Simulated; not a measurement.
SnS₂ (CdI2 type), relaxed with r2SCAN+rVV10 in a plane-wave code. It is trigonal, P-3m1 (No. 164); a = 3.661 Å, c = 5.962 Å in the conventional setting, 23.06 Å³ an atom. Around Sn lie 6 S at 2.57 Å; around S lie 3 Sn at 2.57 Å.

The axes x, y and z are those of this cell:
```
Sn S
1.0
     3.66075    0.00000    0.00000
    -1.83038    3.17031    0.00000
     0.00000    0.00000    5.96178
Sn S
1 2
Direct
  0.00000 0.00000 0.00000
  0.33333 0.66667 0.24559
  0.66667 0.33333 0.75441
```

Unstrained: The PBE gap is indirect, 1.432 eV (Γ–K (0.23 of the way from Γ) to k = (0, 0.464, 0.323)), below the direct gap of 1.917 eV at k = (0, -1/2, 1/4). The r2SCAN gap is indirect, 1.750 eV (Γ–K (0.23 of the way from Γ) to k = (0, 0.464, 0.323)), below the direct gap of 2.249 eV at k = (0, -1/2, 1/4). HSE06 gives an indirect gap of 2.315 eV, from Γ–K (0.23 of the way from Γ) to k = (0, 0.464, 0.323); the least direct gap is 2.766 eV at k = (0, -1/2, 1/4). Meshes: PBE 12×12×4, r2SCAN 12×12×4, HSE06 6×6×4. Strains are changes of length per length, and xy shears are angles. After each strain the atoms were relaxed again with r2SCAN+rVV10 within the symmetry that the strain leaves, so tilts or polar shifts that break it weren't tested; points keep the names that they have in the unstrained zone. (Simulation; spin polarisation is off.)

Task: For epitaxial -1.5 % in the xy plane, how far does the free direction move, and what happens to the gap?

Result: The normal strain at zero normal stress is +1.20 %, 0.80 of the in-plane strain with the sign turned. PBE: the gap goes from 1.432 to 1.475 eV (+0.043 eV); the edges go from Γ–K (0.23) → (0, 0.464, 0.323) to Γ–L (0.29) → (0, 0.469, 0.344). r2SCAN: the gap goes from 1.750 to 1.806 eV (+0.056 eV); the edges go from Γ–K (0.23) → (0, 0.464, 0.323) to Γ–L (0.29) → (0, 0.469, 0.344). HSE06: the gap goes from 2.315 to 2.301 eV (-0.014 eV); the edges go from Γ–K (0.23) → (0, 0.464, 0.323) to Γ–L (0.29) → (0, 0.469, 0.344).

Task: Estimate what xy shear, engineering strain (angle) +5.0 % does to the gap.

Result: PBE: the gap goes from 1.432 to 1.189 eV (-0.243 eV); the edges go from Γ–K (0.23) → (0, 0.464, 0.323) to (0.078, 0.083, 0.005) → (0.464, -0.466, 0.294). r2SCAN: the gap goes from 1.750 to 1.493 eV (-0.257 eV); the edges go from Γ–K (0.23) → (0, 0.464, 0.323) to (0.078, 0.083, 0.005) → (0.464, -0.466, 0.294).

Task: Estimate what uniaxial +1.5 % along z, other directions held does to the gap.

Result: PBE: the gap goes from 1.432 to 1.496 eV (+0.064 eV); the edges go from Γ–K (0.23) → (0, 0.464, 0.323) to Γ–K (0.31) → (0, 0.469, 0.328). r2SCAN: the gap goes from 1.750 to 1.817 eV (+0.067 eV); the edges go from Γ–K (0.23) → (0, 0.464, 0.323) to Γ–K (0.31) → (0, 0.469, 0.328).

Task: Apply isotropic -0.5 % on every length. How far does the gap move, against the unstrained cell?

Result: PBE: the gap goes from 1.432 to 1.433 eV (+0.001 eV); the edges go from Γ–K (0.23) → (0, 0.464, 0.323) to Γ–K (0.23) → (0, -0.461, -0.328). r2SCAN: the gap goes from 1.750 to 1.755 eV (+0.005 eV); the edges go from Γ–K (0.23) → (0, 0.464, 0.323) to Γ–K (0.23) → (0, -0.461, -0.328). HSE06: the gap goes from 2.315 to 2.314 eV (-0.001 eV); the edges go from Γ–K (0.23) → (0, 0.464, 0.323) to Γ–K (0.23) → (0, -0.461, -0.328).

Task: Apply uniaxial +4.0 % along x, other directions held. How far does the gap move, against the unstrained cell?

Result: PBE: the gap goes from 1.432 to 1.121 eV (-0.311 eV); the edges go from Γ–K (0.23) → (0, 0.464, 0.323) to Γ–K (0.14) → (0, 0.464, 0.271). r2SCAN: the gap goes from 1.750 to 1.412 eV (-0.338 eV); the edges go from Γ–K (0.23) → (0, 0.464, 0.323) to Γ–K (0.14) → (0, 0.464, 0.271). HSE06: the gap goes from 2.315 to 1.989 eV (-0.326 eV); the edges go from Γ–K (0.23) → (0, 0.464, 0.323) to Γ–K (0.14) → (0, 0.464, 0.271).

Spin-orbit coupling is left out, which matters wherever the heavy atoms make up the band edges.

Where an edge lies off the special points, it is a point of the mesh or the k point where a search put PBE's edge or least direct gap, reused for the other functionals, whose own edges may lie a little apart.

Coordinates of k points refer to the reciprocal vectors of the primitive cell of the runs.

The meshes of the hybrids are coarse, so their gaps aren't converged to the digits shown.

Wall-clock times with 3 atoms in the input: PBE single point (6 runs), 0.8 to 2.6 s each; r2SCAN single point (6 runs), 1.6 to 5.8 s each; HSE06 single point (4 runs), 26 to 34 s each. They ran on 4 threads of Intel Xeon 6975P-C (Granite Rapids). Launch command: `dft run input.yaml --threads 4 --pin off --max-ram 4608MiB --backend cpu --events-out ev --progress --plain --runs-dir out`. This isn't a like-for-like benchmark. The hosts were shared, so the times are rough. The program was a development build.
